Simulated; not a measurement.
input.yaml

```yaml
crystal:
  lattice:
    - [6.2996804912, 0.0, 0.0]
    - [-3.1498402456, 5.4556833411, 0.0]
    - [0.0, 0.0, 3.7360541097]
  atoms:
    - { symbol: Na, position: [1.0, 1.0, 0.0] }
    - { symbol: Na, position: [0.3333333333, 0.6666666667, 0.5] }
    - { symbol: Na, position: [0.6666666667, 0.3333333333, 0.5] }
hamiltonian:
  xc: revpbe
  pseudopotentials:
    kind: paw
    paw:
      Na: "pseudopotentials/Na.paw"
basis:
  ecutwfc: 420
  fft_grid_basis: typed
kpoints:
  mp_grid: { grid: [7, 7, 10], shift: [0, 0, 0] }
magnetization:
  spin_polarized: false
scf:
  occupations: { method: fermi_dirac, width: 0.1 }
  lower_state_search: "off"
output:
  stress: true
```

Output

```
Engine: dft, aarch64-unknown-linux-gnu
Pseudopotentials: kind: paw
Pseudopotential: Na, paw, valence charge 9, recommended cutoff 420 eV (normal) 
Functional definition: revPBE
  parameter kappa = 1.245
  parameter beta = 0.06672455060314922
  exchange = pbe_x(kappa = kappa, mu = beta*pi^2/3)
  correlation = pbe_c(beta = beta)
Crystal: 3 atoms, lattice volume = 128.405 Å³
Basis set: ecut = 420 eV, 2485 PW (Γ)
Bands: 18, of which v1, the nominal top of the filled ones, is band 14 counted from 1 (13 counted from 0)
Symmetry: 24 space group operations
Space group: P6/mmm (ITA 191), of the structure as read, at distance tolerance 5.0e-5 Å
k-points: 48 of 490
Non-local potential: Na, projectors of the file, l = 0: 3, l = 1: 2, l = 2: 1
PAW form: soft (Blöchl's): semilocal exchange-correlation on the pseudo side does not see the compensation charge
PAW frozen core: Na, regenerated for the run's functional, and the local potential with it (the file was generated under x = pbe(κ = 0.804, μ = 0.2195149727645171), c = pbe(β = 0.06672455060314922))
PAW one-centre angular grid: Na, 110 points (default); XC on 64 Gauss nodes
Initial density: superposition of atomic densities (neutral atoms: chi_scale 0, normalization atom), corrected by the library's trained network
Initial wavefunctions: pseudopotential atomic-orbital guess
Functional: x = revpbe(κ = 1.245, μ = 0.2195149727645171), c = pbe(β = 0.06672455060314922)
SCF iter   1: F=—  HF=-4465.103900 eV  |F-HF|=—  |Δ(HF+E_count)|=         —  Δρ=2.16e-3  dr2=2.85e-3  ethr=1.77e-3  ⟨swp⟩=4.1  Hψ=3556  notcnv=0
SCF iter   2: F=—  HF=-4465.101720 eV  |F-HF|=—  |Δ(HF+E_count)|=   2.18e-3  Δρ=5.03e-4  dr2=3.25e-4  ethr=1.06e-5  ⟨swp⟩=2.0  Hψ=1874  notcnv=0
SCF iter   3: F=—  HF=-4465.101906 eV  |F-HF|=—  |Δ(HF+E_count)|=   1.86e-4  Δρ=2.81e-4  dr2=1.31e-4  ethr=1.20e-6  ⟨swp⟩=1.1  Hψ=871  notcnv=0
SCF iter   4: F=—  HF=-4465.101998 eV  |F-HF|=—  |Δ(HF+E_count)|=   9.23e-5  Δρ=6.18e-5  dr2=9.88e-6  ethr=4.84e-7  ⟨swp⟩=1.9  Hψ=940  notcnv=0
SCF iter   5: F=—  HF=-4465.102000 eV  |F-HF|=—  |Δ(HF+E_count)|=   2.18e-6  Δρ=1.38e-5  dr2=1.95e-7  ethr=3.66e-8  ⟨swp⟩=2.9  Hψ=1434  notcnv=0
SCF iter   6: F=-4465.102000 eV  HF=-4465.102000 eV  |F-HF|=7.65e-9  |Δ(HF+E_count)|=   1.20e-7  Δρ=3.03e-6  dr2=2.14e-8  ethr=3.70e-10  ⟨swp⟩=3.9  Hψ=2786  notcnv=0
SCF 1 converged in 6 iterations: F = -4465.102000 eV  dr2 = 2.14e-8
SCF converged after 6 iterations
Free energy (F): -4465.102000 eV
Harris-Foulkes:  -4465.102000 eV  (|F-HF|=7.65e-9)
Internal energy: -4465.043401 eV  (E = F + TS)
E sigma→0 (E₀):  -4465.072700 eV
Entropy (-TS):   -0.058600 eV (-19.533 meV/atom)
Fermi energy:    1.277804 eV
--- Per-component energies (eV) ---
  E_band       = -739.270647
  E_kinetic    = 359.830484
  E_local      = -4456.450752  (includes V_loc(G=0)·N_el)
  E_nonlocal   = 344.463378
  E_hartree    = 1639.302568
  E_xc         = -115.375373
  E_vxc        = -147.336257  (∫ρ·V_xc dr)
  E_paw        = -794.365206  (= ΣΔE_a)
  E_vpaw       = -118.380496  (= ΣTr[D̂ρ^β])
  E_aug_tail   = -0.000101  (compensation charges beyond the density's cutoff)
  E_ewald      = -1442.394290
  E_core_change = -0.054109  (= ΣΔE_core)
  E_smearing   = -0.058600  (= −TS)
  E_closure    = -0.000000  (closes the sum)
  Σ components = -4465.102000   (vs F -4465.102000, Δ=0.00e0)
--- Stress (GPa, compression-positive) ---
       -0.482390      -0.000000       0.000000
        0.000000      -0.482390       0.000000
        0.000000       0.000000      -0.346862
  P = ⅓ Tr σ = -0.4372 GPa (-4.372 kbar)
```

Launched by

```sh
dft run input.yaml --threads 2 --pin off --max-ram 5120MiB --backend cpu --events-out ev --progress --plain --runs-dir out
```

On 2 threads of Arm Neoverse V1 (shared host) this took about 2.2 s of wall time and 4.2 s of CPU time.
